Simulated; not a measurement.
Computed with DFT PBE, scalar-relativistic, plane waves, PAW, and for the lanthanide a 4f-in-core norm-conserving potential. All cells share a 690 eV cutoff and Γ-centred k meshes spaced about 0.3 Å⁻¹ or finer (0.25 for metals, 2π included). No spin polarisation in the final relaxations.

These are static total energies at zero pressure. All come from trial cells, and lower structures may exist.

Question: These unrelaxed guesses for K3TmBi are each relaxed within their symmetry. Order them by the energy at which they end, lowest first.
A.

```
CELL_PARAMETERS angstrom
2.79458 -5.82084 0.00000
2.79458 5.82084 0.00000
0.00000 0.00000 5.86407
ATOMIC_POSITIONS crystal
K 0.29207 0.70793 0.00000
K 0.70793 0.29207 0.00000
K 0.50000 0.50000 0.50000
Tm 0.00000 0.00000 0.00000
Bi 0.00000 0.00000 0.50000
```

B.

```
CELL_PARAMETERS angstrom
6.15982 0.00000 0.00000
-3.07991 5.33456 0.00000
0.00000 0.00000 4.76577
ATOMIC_POSITIONS crystal
K 0.50000 0.00000 0.50000
K 0.00000 0.50000 0.50000
K 0.50000 0.50000 0.50000
Tm 0.00000 0.00000 0.00000
Bi 0.00000 0.00000 0.50000
```

Answer: A (ends in Cmmm, 0 meV/atom), B (ends in P6/mmm, 13 meV/atom). Even the lowest end lies +0.12 eV/atom against the elements.

The k mesh leaves some 4 meV/atom of noise in the energy of each metallic cell. These runs have no spin–orbit coupling, which can matter for Bi. Cells relaxed within their symmetry can be saddle points. Some candidate types were left out of the draw beforehand, so a known form may be missing.

The lanthanide is trivalent by construction, without f bands, f moments or other valences. The reference runs of the other elements, and any phases without the lanthanide, used 420 eV, which shifts energies against them by under 10 meV/atom. The lanthanide's reference is the lowest of its hcp, dhcp and fcc cells.

Time and hardware: 4 of the runs behind this (PBE cell relaxation; inputs of 5 atoms) took 63 s to 5.6 min of wall time each, on one thread of Arm Neoverse V1. Launch command: `dft run input.yaml --threads 1 --pin off --max-ram 2816MiB --backend cpu --events-out ev --progress --plain --runs-dir out`. The hosts were shared, so the times are rough. The program was a development build.
